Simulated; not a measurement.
# InAgS2: the cost of one run

Method: DFT PBE, scalar-relativistic, plane waves, PAW.

## (1) Starting point

It takes space group I-42d (No. 122, tetragonal). The conventional cell has a = 5.829 Å, b = 5.829 Å, c = 11.197 Å, α = 90.00°, β = 90.00°, γ = 90.00°. In (site symmetry -4) is surrounded by 4 S at 2.48 Å. Ag (site symmetry -4) is surrounded by 4 S at 2.51 Å. S (site symmetry 2) is surrounded by 2 In at 2.48 Å and 2 Ag at 2.51 Å.

As a file:

```xyz
8
Lattice="-2.9144 2.9144 5.5987 2.9144 -2.9144 5.5987 2.9144 2.9144 -5.5987" Properties=species:S:1:pos:R:3 pbc="T T T"
In    0.0000    0.0000    5.5987
In    2.9144    0.0000    2.7994
Ag    0.0000    0.0000    0.0000
Ag    0.0000    2.9144    2.7994
S     1.4828    1.4572    1.3997
S     1.4572    4.3460   -1.3997
S     1.4316    1.4572    6.9984
S     1.4572   -1.4316    4.1991
```

Source of the structure: the Crystallography Open Database.

## (2) Probe: one point at the start

input.yaml reads:

```yaml
crystal:
  lattice:
    - [-2.9144, 2.9144, 5.59875]
    - [2.9144, -2.9144, 5.59875]
    - [2.9144, 2.9144, -5.59875]
  atoms:
    - { symbol: In, position: [0.5, 0.5, 0.0] }
    - { symbol: In, position: [0.25, 0.75, 0.5] }
    - { symbol: Ag, position: [0.0, 0.0, 0.0] }
    - { symbol: Ag, position: [0.75, 0.25, 0.5] }
    - { symbol: S, position: [0.375, 0.3794, 0.5044] }
    - { symbol: S, position: [0.6206, 0.125, 0.9956] }
    - { symbol: S, position: [0.875, 0.8706, 0.4956] }
    - { symbol: S, position: [0.1294, 0.625, 0.0044] }
basis:
  ecutwfc: 420
kpoints:
  mp_grid: { grid: [4, 4, 4] }
hamiltonian:
  xc: pbe
scf:
  occupations: { method: gaussian, width: 0.1 }
output:
  forces: true
  stress: true
  eigenvalues: true
```

The run is started by

```sh
> dft run input.yaml --threads 4 --pin off --max-ram 5120MiB --backend cpu --events-out ev --progress --plain --runs-dir out
```

Q: Estimate wall time and peak memory on 4 threads of Intel Xeon 6975P-C (Granite Rapids), shared host.

About 1.5 s, with a peak of 0.62 GiB.
